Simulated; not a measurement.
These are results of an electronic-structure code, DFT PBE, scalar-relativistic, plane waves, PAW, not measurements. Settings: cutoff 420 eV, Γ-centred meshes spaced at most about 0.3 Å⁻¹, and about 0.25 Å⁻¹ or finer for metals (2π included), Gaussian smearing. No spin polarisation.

Each guess is relaxed in cell and atoms at zero pressure, on a coarse mesh first where it starts far from rest and then on a converged one. The steps can't lower the symmetry of the start, but it can rise. Energies are static (0 K, no zero-point motion).

Two unrelaxed guesses for Rb2AlH4:

Guess 1.

```
CELL_PARAMETERS angstrom
5.39212 0.00000 0.00000
-2.69606 4.66971 0.00000
0.00000 0.00000 4.88191
ATOMIC_POSITIONS crystal
Rb 0.33333 0.66667 0.50000
Rb 0.66667 0.33333 0.50000
Al 0.00000 0.00000 0.00000
H 0.33333 0.66667 0.13883
H 0.66667 0.33333 0.13883
H 0.66667 0.33333 0.86117
H 0.33333 0.66667 0.86117
```

Guess 2.

```
CELL_PARAMETERS angstrom
3.03948 -3.03909 0.00000
3.03948 3.03909 0.00000
-2.92398 0.00000 6.80802
ATOMIC_POSITIONS crystal
Rb 0.36511 0.36511 0.71981
Rb 0.63489 0.63489 0.28019
Al 0.00000 0.00000 0.00000
H 0.50000 0.00000 0.00000
H 0.14624 0.14624 0.30662
H 0.00000 0.50000 0.00000
H 0.85376 0.85376 0.69338
```

Question: Which guess leads to the lower structure, and by how much?

Answer: Guess 2 ends lower, by 0.57 eV/atom. Guess 1: P6/mmm at 17.6 Å³/atom → P6/mmm at 38.8 Å³/atom; Guess 2: C2/m at 18.0 Å³/atom → I4/mmm at 20.4 Å³/atom. Counting H atoms around Al and Rb (those within 1.25 times the shortest such distance or 1.15 times the sum of covalent radii; a plus sign parts nearer from farther groups; the shortest distance is added where it is long for a bond), the end of guess 1 has Rb 2, Al 12 from 4.1 Å and the end of guess 2 has Rb 4+4, Al 2+4. The end of guess 1 holds H–H pairs as short as in free H₂ molecules (shortest 0.75 Å); in the end of guess 2 the shortest H–H distance is 2.56 Å. End of guess 1. Conventional cell: a = 7.053 Å, c = 6.308 Å. Rb has 2 H at 2.78 Å; around Al lie 12 H at 4.09 Å (long contacts); H is surrounded by 1 H at 0.75 Å, 1 Rb at 2.78 Å, 1 Rb at 3.53 Å, 3 H at 4.07 Å, 3 Al at 4.09 Å and 3 H at 4.14 Å. End of guess 2. Conventional cell: a = 3.879 Å, c = 18.956 Å. Rb is surrounded by 4 H at 2.87 Å, 4 H at 3.18 Å and 4 Al at 3.72 Å; around Al lie 2 H at 1.67 Å, 4 H at 1.94 Å and 8 Rb at 3.72 Å; around H on a site of symmetry mmm lie 2 Al at 1.94 Å, 4 H at 2.56 Å, 4 H at 2.74 Å and 4 Rb at 3.18 Å; 1 more site not described.

Ends held by symmetry can be saddle points. With hydrogen, zero-point motion can shift such differences by 10 meV/atom or more.
